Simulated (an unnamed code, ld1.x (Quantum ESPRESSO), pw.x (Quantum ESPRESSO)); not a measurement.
From atom to crystal: TM potential for magnesium

Mg, norm-conserving Troullier–Martins (Kleinman–Bylander form), made with ld1.x (Quantum ESPRESSO) 7.5 (PBE, scalar-relativistic). Core [Ne], reference 3s1.5 3p0.5. Waves: 3s (bound): rc 1.75 bohr; 3p (bound): rc 2.15 bohr; 3d channel at 0.05 Ry: rc 2.15 bohr. Local part: all-electron potential smoothed inside 1.85 bohr (lloc = -1). Core correction: none.

Atomic tests: cutoffs needed: 8 Ry and 25 Ry (the cutoffs (Ry, on a coarse ladder) from which the occupation-weighted sum of valence levels, in a spherical-Bessel basis at the reference potential, stays within 10 and 1 mRy of its value at 400 Ry); ghost test: no extra level below or beside the all-electron valence levels (s, p, d, f tested) (spherical-Bessel basis up to 400 Ry, 20 bohr box); largest excitation error: +93 meV (all-electron minus pseudo) for 3s0 3p1, out of 6 test configurations.

Crystal test: bcc Mg in pw.x 7.5, no spin, 13³ k-points, Fermi–Dirac smearing 0.01 Ry, cutoffs 35/140 Ry. The lattice is a test structure that the element need not adopt, and mesh and smearing are coarse.

pw.x input:

```
&control
  calculation='scf', prefix='x', pseudo_dir='./', outdir='./tmp', tstress=.true., disk_io='none'
/
&system
  ibrav=0, nat=1, ntyp=1, ecutwfc=35, ecutrho=140, nbnd=8,
  occupations='smearing', smearing='fd', degauss=0.01
/
&electrons
  conv_thr=1e-09, mixing_beta=0.4, electron_maxstep=70
/
ATOMIC_SPECIES
Mg 1.0 Mg.UPF
CELL_PARAMETERS angstrom
  -1.78814222 1.78814222 1.78814222
  1.78814222 -1.78814222 1.78814222
  1.78814222 1.78814222 -1.78814222
ATOMIC_POSITIONS crystal
Mg 0.0000 0.0000 0.0000
K_POINTS automatic
13 13 13 0 0 0
```

```bash
pw.x < Mg.scf.in > Mg.scf.out
```

Problem. How does the run end?

Solution. It converges; the pressure is 0.42 GPa against 0.19 GPa from all-electron LAPW. The logarithmic derivative shows an extra or strongly shifted pseudo pole above the reference energy (s near 0.78 Ry). The log shows:

```
     Exchange-correlation= PBE
     number of k points=    84  Fermi-Dirac smearing, width (Ry)=  0.0100
     iteration #  1     ecut=    35.00 Ry     beta= 0.40
     total energy              =      -1.76370937 Ry
     estimated scf accuracy    <       0.00292093 Ry
     iteration #  2     ecut=    35.00 Ry     beta= 0.40
     total energy              =      -1.76418216 Ry
     estimated scf accuracy    <       0.00106999 Ry
     iteration #  3     ecut=    35.00 Ry     beta= 0.40
     total energy              =      -1.76423882 Ry
     estimated scf accuracy    <       0.00000316 Ry
     iteration #  4     ecut=    35.00 Ry     beta= 0.40
     c_bands:  2 eigenvalues not converged
     total energy              =      -1.76431794 Ry
     estimated scf accuracy    <       0.00001047 Ry
     [... 2 iterations left out ...]
     iteration #  7     ecut=    35.00 Ry     beta= 0.40
     total energy              =      -1.76434967 Ry
     estimated scf accuracy    <       0.00000001 Ry
     iteration #  8     ecut=    35.00 Ry     beta= 0.40
     total energy              =      -1.76434968 Ry
     estimated scf accuracy    <       0.00000002 Ry
     iteration #  9     ecut=    35.00 Ry     beta= 0.40
     total energy              =      -1.76434969 Ry
     estimated scf accuracy    <          8.1E-09 Ry
     iteration # 10     ecut=    35.00 Ry     beta= 0.40
     the Fermi energy is     3.7205 ev
!    total energy              =      -1.76434970 Ry
     estimated scf accuracy    <          4.0E-11 Ry
     smearing contrib. (-TS)   =      -0.00215056 Ry
     The total energy is F=E-TS. E is the sum of the following terms:
     one-electron contribution =       1.24595194 Ry
     hartree contribution      =       0.00421219 Ry
     xc contribution           =      -0.85839649 Ry
     ewald contribution        =      -2.15396677 Ry
     convergence has been achieved in  10 iterations
          total   stress  (Ry/bohr**3)                   (kbar)     P=        4.17
     Message from routine punch:
     Nothing written, as per user request (disk_io='none')
```

Timing: one of the runs behind this took 0.74 s on one thread of Arm Neoverse V2. The machine was shared with other jobs, which can slow a run.
